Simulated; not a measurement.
AlBP2 as one 4-atom ordering (P-4m2) on the zincblende lattice at its r2SCAN geometry, run in a plane-wave code at 3 levels of theory. Values at 0 K without nuclear motion; spin polarisation is off, and the phase may be a hypothetical one.

The r2SCAN input:
```yaml
crystal:
  lattice:
    - [3.492111081, 0.0, 0.0]
    - [0.0, 3.492111081, 0.0]
    - [0.0, 0.0, 5.213575413]
  atoms:
    - { symbol: B, position: [0.0, 0.0, 0.0] }
    - { symbol: P, position: [0.0, 0.5, 0.209136114] }
    - { symbol: Al, position: [0.5, 0.5, 0.5] }
    - { symbol: P, position: [0.5, 0.0, 0.790863886] }
kpoints:
  mp_grid: { grid: [8, 8, 6] }
  band_path:
    path:
      - [0.0, 0.0, 0.0]
      - [0.0, 0.5, 0.0]
      - [0.5, 0.5, 0.0]
      - [0.0, 0.0, 0.5]
      - [0.0, 0.5, 0.5]
      - [0.5, 0.5, 0.5]
      - [0.419271, 0.419271, 0.0]
    npoints: 1
hamiltonian:
  xc: r2scan
scf:
  occupations: { method: fixed }
  n_extra_bands: 5
output:
  forces: true
  stress: true
  eigenvalues: true
```

Main results, then, where recorded, the levels near the gap in eV from the Fermi energy (columns number the bands from 0), one row a point of the path (Γ, X, M, Z, R, A, M–Γ (0.16)):
```
Crystal: 4 atoms, lattice volume = 63.579 Å³
Symmetry: 8 space group operations
Space group: P-4m2 (ITA 115)
```
```
Basis set: ecut = 500 eV, 1611 PW (Γ)
k-points: 60 of 384 (time reversal used)
SCF 1 converged in 7 iterations: F = -2216.640301 eV  dr2 = 1.78e-8
Free energy (F): -2216.640301 eV
Fermi energy:    7.215902 eV
--- Forces (eV/Å), atoms counted from 1 ---
  atom   1  B       0.00000      0.00000      0.00000
  atom   2  P       0.00000      0.00000    -0.00034
  atom   3  Al      0.00000      0.00000      0.00000
  atom   4  P       0.00000      0.00000      0.00034
--- Stress (GPa, compression-positive) ---
       -0.091936       0.000000       0.000000
        0.000000      -0.091936       0.000000
        0.000000       0.000000       0.077210
  P = ⅓ Tr σ = -0.0356 GPa (-0.356 kbar)
```
```tsv
band_5	band_6	band_7	band_8	band_9	band_10
-0.562	0.000	0.000	1.040	1.276	3.695
-4.216	-2.785	-0.687	2.752	4.041	4.721
-3.856	-3.856	-3.095	1.217	1.217	1.346
-3.587	-1.022	-1.022	1.485	1.865	4.218
-1.949	-1.894	-0.589	1.568	3.376	3.613
-4.892	-4.595	-4.595	4.422	4.422	4.534
-4.165	-3.667	-3.023	0.954	1.823	1.929
```

With r2SCAN the valence top lies at Γ and the conduction bottom at M–Γ (0.16 of the way from M), 0.95 eV higher; the smallest vertical gap, at Γ, is 1.04 eV.

Task: Another run on the same cell gave
```
Basis set: ecut = 420 eV, 1253 PW (Γ)
k-points: 30 of 144 (time reversal used)
SCF 1 stopped early in 4 iterations: F = -2205.811794 eV  dr2 = 5.99e-6
SCF 2 stopped early in 6 iterations: F = -2207.437418 eV  dr2 = 2.80e-7
hybrid outer 1: dexx = +5.779e-3 eV, tail = 2.98e-6 eV
SCF 3 converged in 3 iterations: F = -2207.437434 eV  dr2 = 9.60e-10
hybrid outer 2: dexx = +9.472e-8 eV, tail = 2.61e-9 eV, Δε = 8.56e-4 eV, ΔF = 1.60e-3 eV/Å
Free energy (F): -2207.437434 eV
Fermi energy:    6.884174 eV
--- Forces (eV/Å), atoms counted from 1 ---
  atom   1  B       0.00000      0.00000      0.00000
  atom   2  P       0.00000      0.00000    -0.10595
  atom   3  Al      0.00000      0.00000      0.00000
  atom   4  P       0.00000      0.00000      0.10595
--- Stress (GPa, compression-positive) ---
       -0.786080       0.000000       0.000000
        0.000000      -0.786080       0.000000
        0.000000       0.000000      -0.710540
  P = ⅓ Tr σ = -0.7609 GPa (-7.609 kbar)
```
```tsv
band_5	band_6	band_7	band_8	band_9	band_10
-0.551	0.000	0.000	1.503	1.815	4.266
-4.375	-2.858	-0.727	3.372	4.542	5.220
-3.997	-3.997	-3.242	1.617	1.617	1.856
-3.707	-1.054	-1.054	2.019	2.401	4.655
-1.998	-1.949	-0.626	2.081	3.826	4.247
-5.156	-4.776	-4.776	4.896	4.896	5.035
-4.324	-3.802	-3.163	1.396	2.242	2.374
```
Which level of theory and mesh gave it?

Result: It is HSE06, judged by the exchange loop and the size of the gap (a near hybrid could fit too), on 6×6×4; the blocks that differ from the first input, but for the band path:
```yaml
kpoints:
  mp_grid: { grid: [6, 6, 4] }
hamiltonian:
  xc: hse06
```
HSE06 gives an indirect gap of 1.40 eV, from Γ to M–Γ (0.16 of the way from M); the least direct gap is 1.50 eV at Γ. With the atoms held, the mean pressure is -0.8 GPa (compression positive). (The program warns that its thresholds are loose for a hybrid's stress.)

PBE0. Against the first input these blocks differ (the band path and keys that only write files left aside):
```yaml
kpoints:
  mp_grid: { grid: [6, 6, 4] }
hamiltonian:
  xc: pbe0
```

```
Basis set: ecut = 420 eV, 1253 PW (Γ)
k-points: 30 of 144 (time reversal used)
SCF 1 stopped early in 4 iterations: F = -2205.812948 eV  dr2 = 5.58e-6
SCF 2 stopped early in 6 iterations: F = -2208.014914 eV  dr2 = 1.42e-6
hybrid outer 1: dexx = +9.935e-3 eV, tail = 6.73e-6 eV
SCF 3 converged in 4 iterations: F = -2208.014963 eV  dr2 = 7.47e-10
hybrid outer 2: dexx = +6.010e-7 eV, tail = 3.07e-9 eV, Δε = 1.17e-3 eV, ΔF = 2.65e-3 eV/Å
Free energy (F): -2208.014963 eV
Fermi energy:    6.538007 eV
--- Forces (eV/Å), atoms counted from 1 ---
  atom   1  B       0.00000      0.00000      0.00000
  atom   2  P       0.00000      0.00000    -0.09575
  atom   3  Al      0.00000      0.00000      0.00000
  atom   4  P       0.00000      0.00000      0.09575
--- Stress (GPa, compression-positive) ---
       -0.896626       0.000000       0.000000
        0.000000      -0.896626       0.000000
        0.000000       0.000000      -0.835678
  P = ⅓ Tr σ = -0.8763 GPa (-8.763 kbar)
```
```tsv
band_5	band_6	band_7	band_8	band_9	band_10
-0.544	0.000	0.000	2.187	2.507	4.957
-4.443	-2.884	-0.748	4.077	5.243	5.948
-4.034	-4.034	-3.274	2.298	2.298	2.546
-3.743	-1.078	-1.078	2.703	3.090	5.353
-2.012	-1.967	-0.643	2.763	4.519	4.958
-5.221	-4.839	-4.839	5.616	5.616	5.755
-4.369	-3.838	-3.196	2.075	2.933	3.064
```

The PBE0 gap is indirect, 2.07 eV (Γ to M–Γ (0.16 of the way from M)), below the direct gap of 2.19 eV at Γ. The mean pressure at these positions is -0.9 GPa, compression counted positive. (The program warns that its thresholds are loose for a hybrid's stress.)

Small level splittings and stresses of the hybrids carry the error of their coarser meshes.

Totals of different functionals can't be compared.

The meshes of the hybrids are coarse, so their gaps aren't converged to the digits shown.

Wall times with 4 atoms in the input: PBE band structure, 5.7 s; r2SCAN single point, 9.3 s; r2SCAN relaxation, 18 s; PBE relaxation, 20 s; HSE06 single point, 69 s; PBE0 single point, 71 s. They ran on 2 threads of Arm Neoverse V1. Launch command: `dft run input.yaml --threads 2 --pin off --max-ram 2211MiB --backend cpu --events-out ev --progress --plain --runs-dir out`. This isn't a like-for-like benchmark. The hosts were shared with other jobs. The program was a development build.
